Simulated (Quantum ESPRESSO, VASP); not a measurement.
This is a calculation of HfRe2 for VASP 6.6.1. 

INCAR

```
  PREC = Accurate
  ENCUT = 520
  EDIFF = 1E-7
  ISMEAR = -1
  SIGMA = 0.05
  LREAL = F
  LASPH = T
  NELM = 100
  ALGO = Normal
  ISIF = 2
  LWAVE = F
  LCHARG = F
  GGA = PE
  NBANDS = 19
```

File KPOINTS:

```
Automatic mesh
0
Gamma
  8 8 7
```

Contents of POSCAR:

```
HfRe2
1.0
    4.0378696200      0.0000000000      0.0000000000
   -2.0189348100      3.4968976700      0.0000000000
    0.0000000000      0.0000000000      3.9363723900
Hf Re
1 2
Direct
    0.0000000000      0.0000000000      0.0000000000
    0.3333333300      0.6666666700      0.5000000000
    0.6666666700      0.3333333300      0.5000000000
```

Potentials or basis: VASP PAW PBE potentials, release 64 (Hf_pv, Re).

Launch:

```bash
$ cat potpaw_PBE.64/Hf_pv/POTCAR potpaw_PBE.64/Re/POTCAR > POTCAR
$ mpirun -np 1 vasp_std > vasp.out
```

Problem. Set up the same calculation for Quantum ESPRESSO 7.5. Potentials or basis there: SSSP 1.3 efficiency PBE, cutoff 816 eV.

Solution. As run (cutoffs and basis follow the program's own potentials, and thresholds, step limits or extra output files can differ):

Contents of pw.in:

```
&CONTROL
  calculation = 'scf'
  prefix = 'pwscf'
  outdir = './tmp'
  pseudo_dir = './pseudo'
  tprnfor = .true.
  tstress = .true.
  disk_io = 'nowf'
/
&SYSTEM
  ibrav = 0
  nat = 3
  ntyp = 2
  ecutwfc = 60
  ecutrho = 440
  nbnd = 30
  occupations = 'smearing'
  smearing = 'fd'
  degauss = 0.00367493
/
&ELECTRONS
  conv_thr = 6d-10
  electron_maxstep = 120
  mixing_beta = 0.5
/
ATOMIC_SPECIES
Hf   178.4900 Hf-sp.oncvpsp.upf
Re   186.2070 Re_pbe_v1.2.uspp.F.UPF
CELL_PARAMETERS angstrom
   4.0378696200    0.0000000000    0.0000000000
  -2.0189348100    3.4968976700    0.0000000000
   0.0000000000    0.0000000000    3.9363723900
ATOMIC_POSITIONS crystal
Hf     0.0000000000    0.0000000000    0.0000000000
Re     0.3333333300    0.6666666700    0.5000000000
Re     0.6666666700    0.3333333300    0.5000000000
K_POINTS automatic
8 8 7 0 0 0
```

Potentials or basis: SSSP 1.3 efficiency PBE.

Command:

```console
$ OMP_NUM_THREADS=1 pw.x -in pw.in > pw.out
```

Both were run:

|  | VASP | Quantum ESPRESSO |
| --- | --- | --- |
| Pressure | 16.6 GPa | 18.5 GPa |

The potentials hold 24 and 42 valence electrons a cell.

The cell lies far from this level's equilibrium.

Pressure is positive in compression.

Wall times: PBE single point in Quantum ESPRESSO, 71 s on one thread of Intel Xeon Platinum 8488C (Sapphire Rapids). Each time covers all that its run computed. The hosts were shared with other jobs.
